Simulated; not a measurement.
Computed with DFT PBE, scalar-relativistic, plane waves, PAW. All cells share a 420 eV cutoff and Γ-centred k meshes spaced at most about 0.3 Å⁻¹ (about 0.25 or finer for metals, 2π included). No spin polarisation.

These are static total energies at zero pressure.

Two relaxed structures of InTe4:

A. Space group R-3m (No. 166), trigonal, a = 4.446 Å, c = 28.042 Å. Around In lie 6 Te at 3.10 Å; Te on its first site is surrounded by 3 In at 3.10 Å and 3 Te at 3.29 Å; around Te on its second site lie 6 Te at 3.11–3.29 Å.

B. Space group P4/mcc (No. 124), tetragonal, a = 6.333 Å, c = 8.221 Å. In is surrounded by 8 Te at 3.28 Å; around Te lie 3 Te at 2.98–3.07 Å, 2 In at 3.28 Å and 2 Te at 3.62 Å.

Problem. Which is lower in energy, and by how much?

Solution. A is lower, by 79 meV/atom. A has space group R-3m (No. 166), 32.0 Å³/atom and no gap on its mesh; B has space group P4/mcc (No. 124), 33.0 Å³/atom and no gap. Counting Te atoms around In (those within 1.25 times the shortest such distance or 1.15 times the sum of covalent radii), A has In 6 and B has In 8. B holds Te–Te nets (shortest 2.98 Å); in A the shortest Te–Te distance is 3.11 Å, near bonding range too. Both come from invented guesses.

These runs have no spin–orbit coupling, which can matter for Te. In R-3m an odd number of electrons in the primitive cell allows no gap without spin; a larger cell or a magnetic state could open one. Cells relaxed within their symmetry can be saddle points.
